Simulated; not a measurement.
Computed with DFT PBE, scalar-relativistic, plane waves, PAW, and for the lanthanide a 4f-in-core norm-conserving potential. All cells share a 690 eV cutoff and Γ-centred k meshes spaced at most about 0.3 Å⁻¹ (about 0.25 or finer for metals, 2π included). No spin polarisation.

Temperature and zero-point effects are left out.

Compare these two cells of LiTbH4, each relaxed at this level.

1.

```cif
data_structure
_symmetry_space_group_name_H-M 'P4/mmm'
_symmetry_Int_Tables_number 123
_cell_length_a 3.0687
_cell_length_b 3.0687
_cell_length_c 6.2000
_cell_angle_alpha 90.000
_cell_angle_beta 90.000
_cell_angle_gamma 90.000
_cell_volume 58.38
loop_
_atom_site_label
_atom_site_type_symbol
_atom_site_symmetry_multiplicity
_atom_site_Wyckoff_symbol
_atom_site_fract_x
_atom_site_fract_y
_atom_site_fract_z
_atom_site_occupancy
Li1 Li 1 d 0.50000 0.50000 0.50000 1
Tb1 Tb 1 a 0.00000 0.00000 0.00000 1
H1 H 2 g 0.00000 0.00000 0.64711 1
H2 H 2 h 0.50000 0.50000 0.16039 1
```

2.

```cif
data_structure
_symmetry_space_group_name_H-M 'P1'
_symmetry_Int_Tables_number 1
_cell_length_a 3.4325
_cell_length_b 3.4384
_cell_length_c 10.2141
_cell_angle_alpha 89.247
_cell_angle_beta 89.884
_cell_angle_gamma 89.996
_cell_volume 120.54
loop_
_atom_site_label
_atom_site_type_symbol
_atom_site_symmetry_multiplicity
_atom_site_Wyckoff_symbol
_atom_site_fract_x
_atom_site_fract_y
_atom_site_fract_z
_atom_site_occupancy
Li1 Li 1 a 0.51708 0.94603 0.96803 1
Li2 Li 1 a 0.49520 0.96460 0.46766 1
Tb1 Tb 1 a 0.00207 0.41085 0.19830 1
Tb2 Tb 1 a 0.99682 0.41567 0.69907 1
H1 H 1 a 0.00356 0.37383 0.40799 1
H2 H 1 a 0.98542 0.38981 0.90882 1
H3 H 1 a 0.00474 0.91505 0.08201 1
H4 H 1 a 0.99697 0.91882 0.58280 1
H5 H 1 a 0.50163 0.90817 0.26021 1
H6 H 1 a 0.49647 0.91294 0.76093 1
H7 H 1 a 0.50197 0.41865 0.08184 1
H8 H 1 a 0.49805 0.42559 0.58234 1
```

Question: Which is lower in energy, and by how much?

Answer: Cell 2 is lower, by 0.35 eV/atom. Cell 1 has space group P4/mmm (No. 123), 9.7 Å³/atom and no gap on its mesh; cell 2 has space group P1 (No. 1), 10.0 Å³/atom and a gap of 2.51 eV. Counting H atoms around Li and Tb (those within 1.25 times the shortest such distance or 1.15 times the sum of covalent radii, 1.27 where that leaves under three; a plus sign parts nearer from farther groups), cell 1 has Li 2+8, Tb 2+8 and cell 2 has Li 7, Tb 5+4. The lower one is the more open, so pressure narrows the difference. In cell 1, Li has 2 H at 2.11 Å and 8 H at 2.35 Å; Tb is surrounded by 2 H at 2.19 Å and 8 H at 2.39 Å; H on its first site is surrounded by 1 H at 1.82 Å, 1 Tb at 2.19 Å, 4 Li at 2.35 Å and 4 H at 2.48 Å; 1 more site not described. In cell 2, Li on its first site is surrounded by 5 H at 2.01–2.14 Å, 1 H at 2.29 Å, 1 H at 2.45 Å, 1 H at 2.58 Å, 1 H at 2.72 Å, 1 H at 2.99 Å, 6 Tb at 3.31–3.64 Å and 4 Li at 3.43–3.44 Å; Tb on its first site is surrounded by 5 H at 2.09–2.14 Å, 4 H at 2.51 Å, 1 H at 2.96 Å, 6 Li at 3.31–3.58 Å and 4 Tb at 3.43–3.44 Å; H on its first site is surrounded by 1 Tb at 2.14 Å, 2 Li at 2.28–2.32 Å and 4 H at 2.36–2.61 Å; 9 more sites not described. Origin: cell 1, invented; cell 2, invented, then shaken at random and relaxed again.

Kohn–Sham gaps at this level usually fall short of measured ones. With hydrogen, zero-point motion can shift such differences by 10 meV/atom or more. Cells relaxed within their symmetry can be saddle points.

The lanthanide is trivalent by construction, without f bands, f moments or other valences.
